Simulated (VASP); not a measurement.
**CsH in VASP: one cell, several levels of theory**

What does VASP give for CsH (rocksalt), under +1.9 % biaxial strain in the (111) plane, free along [111], the cell held fixed? Runs: PBE, r2SCAN. The results are then set beside those of the unnamed code for the same cell.

Program: VASP 6.6.1. PAW datasets, plane waves. The values are computed, spin-unpolarised, and not measurements.

## 1. The structure to begin with

The cell comes from an earlier relaxation with r2SCAN in another program, then strained, with the atoms relaxed again.

Space group R-3m (No. 166), trigonal; a = 4.594 Å, c = 10.873 Å in the conventional setting, 33.12 Å³ an atom. Cs has 6 H at 3.21 Å; H has 6 Cs at 3.21 Å.

As a file:

```cif
data_structure
_symmetry_space_group_name_H-M 'P 1'
_symmetry_Int_Tables_number 1
_cell_length_a 4.4910
_cell_length_b 4.4910
_cell_length_c 4.4910
_cell_angle_alpha 61.520
_cell_angle_beta 61.520
_cell_angle_gamma 61.520
_cell_volume 66.23
loop_
_atom_site_label
_atom_site_type_symbol
_atom_site_fract_x
_atom_site_fract_y
_atom_site_fract_z
_atom_site_occupancy
Cs1 Cs 0.00000 0.00000 0.00000 1
H1 H 0.50000 0.50000 0.50000 1
```

## 2. PBE

Contents of INCAR:

```
ENCUT = 520.000000
SIGMA = 0.020000
EDIFF = 1.00e-07
GGA = PE
PREC = Accurate
IBRION = -1
ISIF = 2
ISMEAR = -1
NBANDS = 12
NELM = 120
NSW = 0
LASPH = .TRUE.
LCHARG = .TRUE.
LELF = .TRUE.
LWAVE = .FALSE.
LREAL = .FALSE.
```

Contents of KPOINTS:

```
KPOINTS created by Atomic Simulation Environment
0
Gamma
8 8 8
0 0 0
```

Contents of KPOINTS_OPT:

```
special points
7
Reciprocal
0.0000000000 0.0000000000 0.0000000000 1
0.5000000000 0.0000000000 0.5000000000 1
0.6250000000 0.2500000000 0.6250000000 1
0.3750000000 0.3750000000 0.7500000000 1
0.5000000000 0.5000000000 0.5000000000 1
0.5000000000 0.2500000000 0.7500000000 1
0.0000000000 0.0000000000 0.5000000000 1
```

Contents of POSCAR:

```
Cs H
 1.0000000000000000
    -0.0730803695000000    3.1751874897999999    3.1751874897999999
     3.1751874897999999   -0.0730803695000000    3.1751874897999999
     3.1751874897999999    3.1751874897999999   -0.0730803695000000
 Cs  H
   1   1
Cartesian
  0.0000000000000000  0.0000000000000000  0.0000000000000000
  3.1386473050500006  3.1386473050500006  3.1386473050499997
```

The run uses the recommended PBE PAW datasets (10 valence electrons a neutral cell).

The run is started by

```
$ mpirun -np 1 vasp_std
```

Printed to the terminal (iteration lines stand in OSZICAR):

```text
POSCAR found type information on POSCAR CsH
 POSCAR found :  2 types and       2 ions
 LDA part: xc-table for (Slater+PW92), standard interpolation
 POSCAR, INCAR and KPOINTS ok, starting setup
 FFT: planning ... GRIDC
 FFT: planning ... GRID_SOFT
 FFT: planning ... GRID
 WAVECAR not read
 entering main loop
 Start KPOINTS_OPT (optional k-point list driver)
k-point batch [1-7\7]
```

OSZICAR:

```text
N       E                     dE             d eps       ncg     rms          rms(c)
DAV:   1     0.449785179196E+02    0.44979E+02   -0.40321E+03  1560   0.678E+02
DAV:   2    -0.138190841915E+01   -0.46360E+02   -0.43709E+02  1956   0.112E+02
DAV:   3    -0.534910318097E+01   -0.39672E+01   -0.39597E+01  1960   0.357E+01
DAV:   4    -0.538548330955E+01   -0.36380E-01   -0.36377E-01  1788   0.388E+00
DAV:   5    -0.538563085359E+01   -0.14754E-03   -0.14754E-03  2008   0.259E-01    0.377E+00
DAV:   6    -0.466887137393E+01    0.71676E+00   -0.57354E-01  1840   0.283E+00    0.158E+00
DAV:   7    -0.452679975196E+01    0.14207E+00   -0.65047E-01  1768   0.269E+00    0.681E-01
DAV:   8    -0.455989196855E+01   -0.33092E-01   -0.83224E-02  1772   0.115E+00    0.470E-01
DAV:   9    -0.454926050364E+01    0.10631E-01   -0.20546E-02  1824   0.590E-01    0.399E-02
DAV:  10    -0.454958833456E+01   -0.32783E-03   -0.30892E-03  1720   0.209E-01    0.292E-02
DAV:  11    -0.454972494797E+01   -0.13661E-03   -0.38251E-04  1812   0.874E-02    0.312E-02
DAV:  12    -0.454968917533E+01    0.35773E-04   -0.11118E-04  1836   0.485E-02    0.200E-03
DAV:  13    -0.454969069778E+01   -0.15225E-05   -0.97534E-06  1776   0.135E-02    0.158E-03
DAV:  14    -0.454969109483E+01   -0.39705E-06   -0.12266E-07  2000   0.211E-03    0.914E-04
DAV:  15    -0.454969107720E+01    0.17627E-07   -0.15083E-08  1040   0.680E-04
   1 F= -.45496911E+01 E0= -.45496911E+01  d E =-.632368E-12
       N       E                     dE             ncg
DAV:   1     0.542924575725E+03   -0.24892E+04      168
DAV:   2     0.206832870655E+03   -0.33609E+03      228
DAV:   3     0.180915529824E+03   -0.25917E+02      208
DAV:   4     0.180701633908E+03   -0.21390E+00      208
DAV:   5     0.180700813973E+03   -0.81994E-03      212
DAV:   6     0.180700810480E+03   -0.34922E-05      212
DAV:   7     0.180700810462E+03   -0.18707E-07      200
```

The lines after F= are the extra pass for the points of KPOINTS_OPT, at fixed density; their E is not a total energy.

From OUTCAR:

```text
k-points           NKPTS =     65   k-points in BZ     NKDIM =     65   number of bands    NBANDS=     12

   NELECT =      10.0000    total number of electrons

   dimension x,y,z NGX =    36 NGY =   36 NGZ =   36
   dimension x,y,z NGXF=    72 NGYF=   72 NGZF=   72

  energy-cutoff  :      520.00
  volume of cell :       66.23
      direct lattice vectors                 reciprocal lattice vectors
    -0.073080370  3.175187490  3.175187490    -0.152136158  0.155720227  0.155720227
     3.175187490 -0.073080370  3.175187490     0.155720227 -0.152136158  0.155720227
     3.175187490  3.175187490 -0.073080370     0.155720227  0.155720227 -0.152136158

 k-points in reciprocal lattice and weights: KPOINTS created by Atomic Simulation Env
   0.00000000  0.00000000  0.00000000       0.002
   0.12500000  0.00000000  0.00000000       0.012
   0.25000000  0.00000000  0.00000000       0.012
   0.37500000  0.00000000  0.00000000       0.012
   0.50000000  0.00000000  0.00000000       0.006
   0.12500000  0.12500000  0.00000000       0.012
   0.25000000  0.12500000  0.00000000       0.023
   0.37500000  0.12500000  0.00000000       0.023
[... 57 more k-points ...]

 E-fermi :   0.4752

 k-point     1 :       0.0000    0.0000    0.0000
  band No.  band energies     occupation
      1     -21.4238      2.00000
      2      -7.9128      2.00000
      3      -7.9128      2.00000
      4      -7.8952      2.00000
      5      -1.6479      2.00000
      6       5.1278      0.00000
      7       5.1278      0.00000
      8       5.3874      0.00000
      9       5.8649      0.00000
     10       6.9553      0.00000
     11       6.9553      0.00000
     12       9.0001      0.00000

 k-point     2 :       0.1250    0.0000    0.0000
  band No.  band energies     occupation
      1     -21.4140      2.00000
      2      -8.0378      2.00000
      3      -7.9234      2.00000
      4      -7.9110      2.00000
      5      -1.4239      2.00000
      6       4.6744      0.00000
      7       5.2158      0.00000
      8       5.4471      0.00000
      9       5.7758      0.00000
     10       6.6542      0.00000
     11       6.6915      0.00000
     12       9.6235      0.00000

 k-point     3 :       0.2500    0.0000    0.0000
  band No.  band energies     occupation
      1     -21.3902      2.00000
      2      -8.3204      2.00000
      3      -7.9485      2.00000
      4      -7.9433      2.00000
      5      -0.8804      2.00000
      6       3.6349      0.00000
      7       5.1371      0.00000
      8       5.4303      0.00000
      9       5.9521      0.00000
     10       6.6985      0.00000
     11       6.8232      0.00000
     12      10.9801      0.00000

 k-point     4 :       0.3750    0.0000    0.0000
  band No.  band energies     occupation
      1     -21.3662      2.00000
      2      -8.5761      2.00000
      3      -7.9750      2.00000
      4      -7.9733      2.00000
      5      -0.2891      2.00000
      6       2.7308      0.00000
      7       4.8254      0.00000
      8       5.1095      0.00000
      9       6.6704      0.00000
     10       7.4787      0.00000
     11       7.6858      0.00000
     12      10.6857      0.00000

 k-point     5 :       0.5000    0.0000    0.0000
  band No.  band energies     occupation
      1     -21.3561      2.00000
      2      -8.6757      2.00000
      3      -7.9879      2.00000
      4      -7.9834      2.00000
      5       0.0012      2.00000
      6       2.3390      0.00000
      7       4.6894      0.00000
      8       4.9739      0.00000
      9       7.3646      0.00000
     10       8.0831      0.00000
     11       8.2977      0.00000
     12       9.5710      0.00000

 k-point     6 :       0.1250    0.1250    0.0000
  band No.  band energies     occupation
      1     -21.4102      2.00000
      2      -8.0344      2.00000
      3      -7.9528      2.00000
      4      -7.9378      2.00000
      5      -1.3679      2.00000
      6       4.7335      0.00000
      7       5.1365      0.00000
      8       5.3421      0.00000
      9       5.5697      0.00000
     10       6.6035      0.00000
     11       7.1042      0.00000
     12       9.8709      0.00000

 k-point     7 :       0.2500    0.1250    0.0000
  band No.  band energies     occupation
      1     -21.3907      2.00000
      2      -8.2478      2.00000
      3      -7.9766      2.00000
      4      -7.9742      2.00000
      5      -0.9934      2.00000
      6       4.0273      0.00000
      7       4.6346      0.00000
      8       5.6528      0.00000
      9       6.0175      0.00000
     10       6.5315      0.00000
     11       7.2571      0.00000
     12      10.6004      0.00000

 k-point     8 :       0.3750    0.1250    0.0000
  band No.  band energies     occupation
      1     -21.3667      2.00000
      2      -8.4945      2.00000
      3      -8.0134      2.00000
      4      -8.0049      2.00000
      5      -0.5131      2.00000
      6       3.1609      0.00000
      7       4.6166      0.00000
      8       5.4111      0.00000
      9       6.4186      0.00000
     10       7.2642      0.00000
     11       7.9091      0.00000
     12      10.8847      0.00000

 k-point     9 :       0.5000    0.1250   -0.0000
  band No.  band energies     occupation
      1     -21.3524      2.00000
      2      -8.6287      2.00000
      3      -8.0550      2.00000
      4      -8.0095      2.00000
      5      -0.1796      2.00000
      6       2.6594      0.00000
      7       4.6713      0.00000
      8       5.1727      0.00000
      9       6.9974      0.00000
     10       8.2500      0.00000
     11       8.4511      0.00000
     12       9.3787      0.00000

 k-point    10 :      -0.3750    0.1250   -0.0000
  band No.  band energies     occupation
      1     -21.3563      2.00000
      2      -8.5901      2.00000
      3      -8.0737      2.00000
      4      -7.9869      2.00000
      5      -0.2235      2.00000
      6       2.7495      0.00000
      7       4.6564      0.00000
      8       5.1539      0.00000
      9       7.1920      0.00000
     10       7.4607      0.00000
     11       8.4534      0.00000
     12       9.6931      0.00000

[... the tables of k-points 11 to 65 left out ...]

  Total        0.0240295      0.0240295      0.0240295      0.0503008      0.0503008      0.0503008
  in kB        0.5812715      0.5812715      0.5812715      1.2167720      1.2167720      1.2167720
  external PRESSURE =       0.5812715 kB  Pullay stress =       0.0000000 kB

 POSITION                                       TOTAL-FORCE (eV/Angst)
 -----------------------------------------------------------------------------------
      0.00000      0.00000      0.00000        -0.000000      0.000000     -0.000000
      3.13865      3.13865      3.13865         0.000000     -0.000000      0.000000
 -----------------------------------------------------------------------------------
    total drift:                               -0.000000      0.000000      0.000000

  FREE ENERGIE OF THE ION-ELECTRON SYSTEM (eV)
  ---------------------------------------------------
  free  energy   TOTEN  =        -4.5496910772 eV

  energy  without entropy=       -4.5496910772  energy(sigma->0) =       -4.54969108
```

Hardware: 1 MPI rank of Intel Xeon 6975P-C, shared host.

The levels at the points of KPOINTS_OPT are read from vasprun.xml.

Band energies at the special points (eV, zero at the top of v, the last band that the electrons fill by count):

```csv
point,v−1,v,c,c+1
Γ,-7.92,-1.67,5.10,5.10
X,-8.17,-1.11,3.21,5.60
U,-8.14,-0.74,3.52,4.83
K,-8.14,-0.74,3.52,4.83
L,-8.04,0.00,2.34,4.68
W,-8.23,-0.70,4.15,4.26
```

The PBE gap is 2.31 eV and indirect (L to (0.00, 0.00, 0.50)), with 2.34 eV as the least direct one. Pressure: 0.06 GPa; the forces vanish within 0.01 eV/Å.

Axes a, b and c in the maps are those of this run's conventional cell (a, b, c = 4.594, 4.594, 10.873 Å).

Density in a lattice plane of the grid's cell (edges 4.59 and 10.87 Å, at 0.000 of the third edge), which holds Cs and H.

Values in e/Å³, 12 rows by 6 columns:
```
 0.95  0.41  0.05  0.02  0.05  0.41
 0.04  0.02  0.03  0.05  0.03  0.02
 0.00  0.01  0.05  0.09  0.05  0.01
 0.01  0.02  0.10  0.23  0.10  0.02
 0.13  0.07  0.05  0.08  0.05  0.07
 1.57  0.19  0.03  0.02  0.03  0.19
 0.13  0.07  0.05  0.08  0.05  0.07
 0.01  0.02  0.10  0.23  0.10  0.02
 0.00  0.01  0.05  0.09  0.05  0.01
 0.04  0.02  0.03  0.05  0.03  0.02
 0.95  0.41  0.05  0.02  0.05  0.41
-1.34  1.19  0.10  0.01  0.10  1.19
```
Columns run along the first of these edges and rows up along the second, over one cell in 6 and 12 even steps from the bottom left corner. Atoms in the plane (fractional): Cs at (0.00, 0.00), H at (1.00, 0.50).

ELF in the same plane.

Ten even steps from ' ' (0.00) to '@' (1.00):
```
%%%%%%==      ==%%%%
%%%%++    ::    ++%%
--::    ::==::    ::
          ..        
        ......      
      ::++**++::    
..    ::**##**::    
@@##..  --++--  ..##
@@@@##          ##@@
@@@@@@--      --@@@@
@@@@##          ##@@
@@##..  --++--  ..##
..    ::**##**::    
      ::++**++::    
        ......      
          ..        
--::    ::==::    ::
%%%%++    ::    ++%%
%%%%%%==      ==%%%%
..##@@**      **@@##
```
Columns run along the first of these edges and rows up along the second, over one cell in 10 and 20 even steps from the bottom left corner. Atoms in the plane (fractional): Cs at (0.00, 0.00), H at (1.00, 0.50).

Both are smooth fields of the valence electrons: close to the nuclei they are not physical.

The highest ELF values outside the cores: 1.00 at H.

[end of part 1 of 2]

Wall times with 2 atoms in the input: PBE single point, 23 s; r2SCAN single point, 83 s. They ran on one MPI rank of Intel Xeon 6975P-C. Each time covers all that its run computed. The machines were shared with other jobs.
